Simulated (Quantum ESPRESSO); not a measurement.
# Simulated XPS, UPS and emission spectra of KZnF3, part 10 of 21

Wanted: projected DOS of KZnF3, weighted into photoemission and X-ray emission spectra, at several levels of theory.

Quantum ESPRESSO 7.5; DFT, PBE, plane waves, ultrasoft GBRV pseudopotentials, scalar-relativistic (the session's first sound run).

So far, pressure (GPa): step 2 (the base run: self-consistent run) 3.95; step 6 (LDA ultrasoft GBRV, potentials gbrv-LDA-1.5) -5.31; step 10 (PBEsol ultrasoft GBRV, potentials gbrv-PBEsol-1.5) -0.414.

## (11) With PBEsol: levels for the DOS

Level of this step: DFT, PBEsol, plane waves, ultrasoft GBRV pseudopotentials, scalar-relativistic (Quantum ESPRESSO).

The levels for the density of states are solved on the fixed potential, without another SCF cycle.

nscf.in

```
&control
  calculation = 'nscf'
  prefix = 'pes'
  outdir = './tmp'
  pseudo_dir = './pp'
  verbosity = 'high'
/
&system
  ibrav = 0
  nat = 5
  ntyp = 3
  ecutwfc = 40.0
  ecutrho = 200.0
  occupations = 'smearing'
  nbnd = 39
  smearing = 'fd'
  degauss = 0.00147
/
&electrons
  conv_thr = 3e-08
  mixing_beta = 0.5
  electron_maxstep = 120
  diago_full_acc = .true.
/
ATOMIC_SPECIES
Zn 65.3800 zn_pbesol_v1.uspp.F.UPF
K 39.0983 k_pbesol_v1.4.uspp.F.UPF
F 18.9984 f_pbesol_v1.4.uspp.F.UPF
CELL_PARAMETERS angstrom
 4.050000000 0.000000000 0.000000000
 0.000000000 4.050000000 0.000000000
 0.000000000 0.000000000 4.050000000
ATOMIC_POSITIONS crystal
Zn 0.500000000 0.500000000 0.500000000
K 0.000000000 0.000000000 0.000000000
F 0.500000000 0.000000000 0.500000000
F 0.000000000 0.500000000 0.500000000
F 0.500000000 0.500000000 0.000000000
K_POINTS automatic
10 10 10 0 0 0
```

Command:

```bash
OMP_NUM_THREADS=1 mpirun -n 4 pw.x -nk 4 -in nscf.in > nscf.out
```

The log of the run:

```text
[banner, memory and clock lines left out]
Program PWSCF v.7.5 starts

          URL

     Atomic positions and unit cell read from directory:
     ./tmp/pes.save/

     Message from routine setup:
     using ibrav=0 with symmetry is DISCOURAGED, use correct ibrav instead

     G-vector sticks info

     bravais-lattice index     =            0
     lattice parameter (alat)  =       7.6534  a.u.
     unit-cell volume          =     448.2927 (a.u.)^3
     number of atoms/cell      =            5
     number of atomic types    =            3
     number of electrons       =        50.00
     number of Kohn-Sham states=           39
     kinetic-energy cutoff     =      40.0000  Ry
     charge density cutoff     =     200.0000  Ry
     Exchange-correlation= SLA  PW   PSX  PSC
                           (   1   4  10   8   0   0   0)

     celldm(1)=   7.653391  celldm(2)=   0.000000  celldm(3)=   0.000000
     celldm(4)=   0.000000  celldm(5)=   0.000000  celldm(6)=   0.000000

     crystal axes: (cart. coord. in units of alat)
               a(1) = (   1.000000   0.000000   0.000000 )
               a(2) = (   0.000000   1.000000   0.000000 )
               a(3) = (   0.000000   0.000000   1.000000 )

     reciprocal axes: (cart. coord. in units 2 pi/alat)
               b(1) = (  1.000000  0.000000  0.000000 )
               b(2) = (  0.000000  1.000000  0.000000 )
               b(3) = (  0.000000  0.000000  1.000000 )

     PseudoPot. # 1 for Zn read from file:
     ./pp/zn_pbesol_v1.uspp.F.UPF
     Pseudo is Ultrasoft, Zval = 20.0
     Generated by new atomic code, or converted to UPF format
     Using radial grid of  943 points,  6 beta functions with:
                l(1) =   0
                l(2) =   0
                l(3) =   1
                l(4) =   1
                l(5) =   2
                l(6) =   2
     Q(r) pseudized with  8 coefficients,  rinner =    1.100   1.100   1.100
                                                       1.100   1.100

     PseudoPot. # 2 for K  read from file:
     ./pp/k_pbesol_v1.4.uspp.F.UPF
     Pseudo is Ultrasoft + core correction, Zval =  9.0
     Generated by new atomic code, or converted to UPF format
     Using radial grid of  841 points,  6 beta functions with:
                l(1) =   0
                l(2) =   0
                l(3) =   1
                l(4) =   1
                l(5) =   2
                l(6) =   2
     Q(r) pseudized with  6 coefficients,  rinner =    1.500   1.500   1.500
                                                       1.500   1.500

     PseudoPot. # 3 for F  read from file:
     ./pp/f_pbesol_v1.4.uspp.F.UPF
     Pseudo is Ultrasoft, Zval =  7.0
     Generated by new atomic code, or converted to UPF format
     Using radial grid of  799 points,  4 beta functions with:
                l(1) =   0
                l(2) =   0
                l(3) =   1
                l(4) =   1
     Q(r) pseudized with  8 coefficients,  rinner =    0.950   0.950   0.950

     atomic species   valence    mass     pseudopotential
     Zn               20.00    65.38000     Zn( 1.00)
     K                 9.00    39.09830     K ( 1.00)
     F                 7.00    18.99840     F ( 1.00)

     48 Sym. Ops., with inversion, found

                                    s                        frac. trans.

      isym =  1     identity

 cryst.   s( 1) = (     1          0          0      )
                  (     0          1          0      )
                  (     0          0          1      )

 cart.    s( 1) = (  1.0000000  0.0000000  0.0000000 )
                  (  0.0000000  1.0000000  0.0000000 )
                  (  0.0000000  0.0000000  1.0000000 )

      isym =  2     180 deg rotation - cart. axis [0,0,1]

 cryst.   s( 2) = (    -1          0          0      )
                  (     0         -1          0      )
                  (     0          0          1      )

 cart.    s( 2) = ( -1.0000000  0.0000000  0.0000000 )
                  (  0.0000000 -1.0000000  0.0000000 )
                  (  0.0000000  0.0000000  1.0000000 )

      isym =  3     180 deg rotation - cart. axis [0,1,0]

 cryst.   s( 3) = (    -1          0          0      )
                  (     0          1          0      )
                  (     0          0         -1      )

 cart.    s( 3) = ( -1.0000000  0.0000000  0.0000000 )
                  (  0.0000000  1.0000000  0.0000000 )
                  (  0.0000000  0.0000000 -1.0000000 )

      isym =  4     180 deg rotation - cart. axis [1,0,0]

 cryst.   s( 4) = (     1          0          0      )
                  (     0         -1          0      )
                  (     0          0         -1      )

 cart.    s( 4) = (  1.0000000  0.0000000  0.0000000 )
                  (  0.0000000 -1.0000000  0.0000000 )
                  (  0.0000000  0.0000000 -1.0000000 )

      isym =  5     180 deg rotation - cart. axis [1,1,0]

 cryst.   s( 5) = (     0          1          0      )
[...]
cart.    s( 5) = (  0.0000000  1.0000000  0.0000000 )
[...]
isym =  6     180 deg rotation - cart. axis [1,-1,0]

 cryst.   s( 6) = (     0         -1          0      )
[...]
cart.    s( 6) = (  0.0000000 -1.0000000  0.0000000 )
[...]
isym =  7      90 deg rotation - cart. axis [0,0,-1]

 cryst.   s( 7) = (     0         -1          0      )
[...]
cart.    s( 7) = (  0.0000000  1.0000000  0.0000000 )
[...]
isym =  8      90 deg rotation - cart. axis [0,0,1]

 cryst.   s( 8) = (     0          1          0      )
[...]
cart.    s( 8) = (  0.0000000 -1.0000000  0.0000000 )
[...]
isym =  9     180 deg rotation - cart. axis [1,0,1]

 cryst.   s( 9) = (     0          0          1      )
[...]
cart.    s( 9) = (  0.0000000  0.0000000  1.0000000 )
[...]
isym = 10     180 deg rotation - cart. axis [-1,0,1]

 cryst.   s(10) = (     0          0         -1      )
[...]
cart.    s(10) = (  0.0000000  0.0000000 -1.0000000 )
[...]
isym = 11      90 deg rotation - cart. axis [0,1,0]

 cryst.   s(11) = (     0          0         -1      )
[...]
cart.    s(11) = (  0.0000000  0.0000000  1.0000000 )
[...]
isym = 12      90 deg rotation - cart. axis [0,-1,0]

 cryst.   s(12) = (     0          0          1      )
[...]
cart.    s(12) = (  0.0000000  0.0000000 -1.0000000 )
[...]
isym = 13     180 deg rotation - cart. axis [0,1,1]

[...]
1.0000   1.0000   1.0000   1.0000   1.0000   1.0000   1.0000   1.0000
     1.0000   0.0000   0.0000   0.0000   0.0000   0.0000   0.0000   0.0000
     0.0000   0.0000   0.0000   0.0000   0.0000   0.0000   0.0000

          k = 0.0000 0.0000 0.1000 (  1903 PWs)   bands (ev):

  -117.3378 -71.7139 -71.7139 -71.7139 -22.1770 -16.7704 -16.1488 -16.1366
    -5.7289  -5.7252  -5.7252   0.2937   0.5312   0.5312   1.1774   1.1774
     1.2120   1.5447   1.6995   2.6295   2.6660   2.6660   2.8407   2.8641
     2.8641   8.5850  13.4129  13.4162  14.0690  15.6851  15.6851  15.7079
    18.6060  18.7661  18.7661  23.4138  23.4138  23.5938  24.1378

     occupation numbers
     1.0000   1.0000   1.0000   1.0000   1.0000   1.0000   1.0000   1.0000
     1.0000   1.0000   1.0000   1.0000   1.0000   1.0000   1.0000   1.0000
     1.0000   1.0000   1.0000   1.0000   1.0000   1.0000   1.0000   1.0000
     1.0000   0.0000   0.0000   0.0000   0.0000   0.0000   0.0000   0.0000
     0.0000   0.0000   0.0000   0.0000   0.0000   0.0000   0.0000

          k = 0.0000 0.0000 0.2000 (  1915 PWs)   bands (ev):

[...]
18.3979  18.9883  18.9883  22.6309  22.6309  23.0614  23.0736

     occupation numbers
[...]
0.0000   0.0000   0.0000   0.0000   0.0000   0.0000   0.0000

          k = 0.0000 0.0000 0.3000 (  1924 PWs)   bands (ev):

[...]
18.1483  19.3470  19.3470  21.8234  21.8234  21.8457  22.5246

     occupation numbers
[...]
0.0000   0.0000   0.0000   0.0000   0.0000   0.0000   0.0000

          k = 0.0000 0.0000 0.4000 (  1912 PWs)   bands (ev):

[...]
17.7760  19.8254  19.8254  20.9092  21.0756  21.0756  22.1271

     occupation numbers
[...]
0.0000   0.0000   0.0000   0.0000   0.0000   0.0000   0.0000

          k = 0.0000 0.0000-0.5000 (  1936 PWs)   bands (ev):

[...]
17.2031  20.3803  20.3803  20.4319  20.4319  20.5834  21.9829

     occupation numbers
[...]
0.0000   0.0000   0.0000   0.0000   0.0000   0.0000   0.0000

          k = 0.0000 0.1000 0.1000 (  1905 PWs)   bands (ev):

[...]
18.4433  18.8358  18.9177  22.7496  22.9799  23.9123  23.9817

     occupation numbers
[...]
0.0000   0.0000   0.0000   0.0000   0.0000   0.0000   0.0000

          k = 0.0000 0.1000 0.2000 (  1916 PWs)   bands (ev):

[...]
18.1840  19.0374  19.1827  21.9699  22.1297  23.1304  23.7005

     occupation numbers
[...]
0.0000   0.0000   0.0000   0.0000   0.0000   0.0000   0.0000

          k = 0.0000 0.1000 0.3000 (  1923 PWs)   bands (ev):

[...]
occupation numbers
[...]
k = 0.0000 0.1000 0.4000 (  1910 PWs)   bands (ev):

[...]
occupation numbers
[...]
k = 0.0000 0.1000-0.5000 (  1912 PWs)   bands (ev):

[...]
occupation numbers
[...]
k = 0.0000 0.2000 0.2000 (  1917 PWs)   bands (ev):

[...]
occupation numbers
[...]
k = 0.0000 0.2000 0.3000 (  1924 PWs)   bands (ev):

[...]
occupation numbers
[...]
k = 0.0000 0.2000 0.4000 (  1913 PWs)   bands (ev):

[...]
occupation numbers
[...]
k = 0.0000 0.2000-0.5000 (  1916 PWs)   bands (ev):

[...]
occupation numbers
[...]
k = 0.0000 0.3000 0.3000 (  1911 PWs)   bands (ev):

[...]
occupation numbers
[...]
k = 0.0000 0.3000 0.4000 (  1915 PWs)   bands (ev):

[...]
k = 0.0000 0.3000-0.5000 (  1922 PWs)   bands (ev):

[...]
k = 0.0000 0.4000 0.4000 (  1933 PWs)   bands (ev):

[...]
k = 0.0000 0.4000-0.5000 (  1930 PWs)   bands (ev):

[...]
k = 0.0000-0.5000-0.5000 (  1924 PWs)   bands (ev):

[...]
k = 0.1000 0.1000 0.1000 (  1902 PWs)   bands (ev):

[...]
k = 0.1000 0.1000-0.5000 (  1918 PWs)   bands (ev):

[...]
k = 0.1000 0.2000-0.5000 (  1918 PWs)   bands (ev):

[...]
k = 0.1000 0.3000-0.5000 (  1916 PWs)   bands (ev):

[...]
k = 0.1000 0.4000-0.5000 (  1914 PWs)   bands (ev):

[...]
k = 0.1000-0.5000-0.5000 (  1936 PWs)   bands (ev):

[...]
k = 0.2000 0.2000 0.4000 (  1924 PWs)   bands (ev):

[...]
k = 0.2000 0.2000-0.5000 (  1924 PWs)   bands (ev):

[...]
k = 0.2000 0.3000 0.3000 (  1906 PWs)   bands (ev):

[...]
k = 0.2000 0.3000 0.4000 (  1912 PWs)   bands (ev):

[...]
k = 0.2000 0.3000-0.5000 (  1910 PWs)   bands (ev):

[...]
k = 0.2000 0.4000 0.4000 (  1907 PWs)   bands (ev):

[...]
k = 0.2000 0.4000-0.5000 (  1916 PWs)   bands (ev):

[...]
k = 0.2000-0.5000-0.5000 (  1916 PWs)   bands (ev):

[...]
k = 0.3000 0.3000 0.3000 (  1914 PWs)   bands (ev):

[...]
k = 0.3000 0.3000 0.4000 (  1911 PWs)   bands (ev):

[...]
k = 0.3000 0.3000-0.5000 (  1910 PWs)   bands (ev):

[...]
occupation numbers
[...]
k = 0.3000 0.4000 0.4000 (  1901 PWs)   bands (ev):

[...]
occupation numbers
[...]
k = 0.3000 0.4000-0.5000 (  1904 PWs)   bands (ev):

[...]
occupation numbers
[...]
k = 0.3000-0.5000-0.5000 (  1900 PWs)   bands (ev):

[...]
occupation numbers
[...]
k = 0.4000 0.4000 0.4000 (  1908 PWs)   bands (ev):

[...]
17.8312  18.3474  18.3474  19.3384  19.3384  19.3809  25.2614

     occupation numbers
[...]
0.0000   0.0000   0.0000   0.0000   0.0000   0.0000   0.0000

          k = 0.4000 0.4000-0.5000 (  1904 PWs)   bands (ev):

[...]
17.6110  18.1534  18.6868  18.9821  19.0076  19.4275  25.5250

     occupation numbers
[...]
0.0000   0.0000   0.0000   0.0000   0.0000   0.0000   0.0000

          k = 0.4000-0.5000-0.5000 (  1900 PWs)   bands (ev):

[...]
17.7997  17.7997  18.6982  18.8229  19.0597  19.0597  25.9605

     occupation numbers
[...]
0.0000   0.0000   0.0000   0.0000   0.0000   0.0000   0.0000

          k =-0.5000-0.5000-0.5000 (  1904 PWs)   bands (ev):

  -117.3378 -71.7140 -71.7140 -71.7140 -22.1276 -16.2901 -16.2901 -16.2901
    -5.8977  -5.8977  -5.8977  -1.6304  -0.6413  -0.6413   0.3357   0.3357
     0.3357   2.7908   2.7908   2.7908   3.2365   3.2365   3.2365   4.6773
     4.6773  13.0186  13.0186  13.0186  14.8606  16.8058  17.2026  17.2026
    18.0223  18.0223  18.0223  18.8772  18.8772  18.8772  26.6799

     occupation numbers
     1.0000   1.0000   1.0000   1.0000   1.0000   1.0000   1.0000   1.0000
     1.0000   1.0000   1.0000   1.0000   1.0000   1.0000   1.0000   1.0000
     1.0000   1.0000   1.0000   1.0000   1.0000   1.0000   1.0000   1.0000
     1.0000   0.0000   0.0000   0.0000   0.0000   0.0000   0.0000   0.0000
     0.0000   0.0000   0.0000   0.0000   0.0000   0.0000   0.0000

     the Fermi energy is     6.5712 ev
     (compare with:     6.5707 eV, computed in scf)

     XML data file, pseudopotentials, collected wavefunctions

                                        0.00s GPU  (     627 calls)
```

The job ended after 19 s (4 MPI ranks of Arm Neoverse V1, shared host; 74 s of CPU time).

(Part 10 of 21 ends here.)

[Logs are printed without paths, hosts, clocks, repeated set-up lines and the standing remarks that a program may print on its own settings, such as how far it seeks lower states.]

[Hosts, paths, dates, database ids (printed as entryN), source tags and the programs' standing remarks are cut or masked in the printed files.]

[Maps of the electrostatic potential energy from the unnamed code leave out the sawtooth potential of an applied field or a dipole correction, so their vacuum need not be flat; work functions include it.]

[Peak lists hold at most the 14 tallest peaks of each spectrum; further lines can be left out.]
